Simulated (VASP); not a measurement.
A run of VASP 6.6.1 is set up as follows.

Contents of INCAR:

```
SYSTEM = ZnSnN2
  ALGO = Normal
  EDIFF = 1E-6
  ENCUT = 520
  ISIF = 2
  ISMEAR = 0
  KPAR = 4
  LASPH = .TRUE.
  LCHARG = .FALSE.
  LMIXTAU = .TRUE.
  LREAL = .FALSE.
  LWAVE = .FALSE.
  METAGGA = R2SCAN
  NELM = 150
  PREC = Accurate
  SIGMA = 0.1
```

File KPOINTS:

```
k-points
0
G
  12 12 6
  0 0 0
```

File POSCAR:

```
ZnSnN2                                  
1.0
    3.2718861412      0.0000000000      0.0000000000
   -1.6359430706      2.8335365128     -0.0000000000
   -0.0000000000      0.0000000000      5.4494124277
  Zn              Sn              N             
     1     1     2
Direct
     0.0000000000000000    1.0000000000000000    0.4156991173235295
     0.3333333300000021    0.6666666699999979    0.9588859654644156
     0.6666666699999979    0.3333333300000021    0.2175214442975432
     0.0000000000000000    1.0000000000000000    0.7739796329145063
```

Potentials or basis: VASP PAW PBE potentials, release 64 (Zn, Sn_d, N).

Command:

```bash
$ cat potpaw_PBE.64/Zn/POTCAR potpaw_PBE.64/Sn_d/POTCAR potpaw_PBE.64/N/POTCAR > POTCAR
$ mpirun -np 4 vasp_std > vasp.out
```

(1) Estimate the pressure.

(2) Predict the band gap on the k mesh.

(3) Predict the largest force.

Answers

(1) -5.5 GPa.

(2) 0.77 eV, indirect (least direct gap 1.01 eV).

(3) 0.135 eV/Å.

Caveat: the PAW data sets were made with another functional, which shifts forces and pressure a little; spin-orbit coupling is left out, which moves the levels of the heavy elements.

The r2SCAN single point behind this (4 atoms in its input) needed 52 s on 4 MPI ranks of Intel Xeon Platinum 8559C (Emerald Rapids). The host was shared with other jobs, which can slow a run.
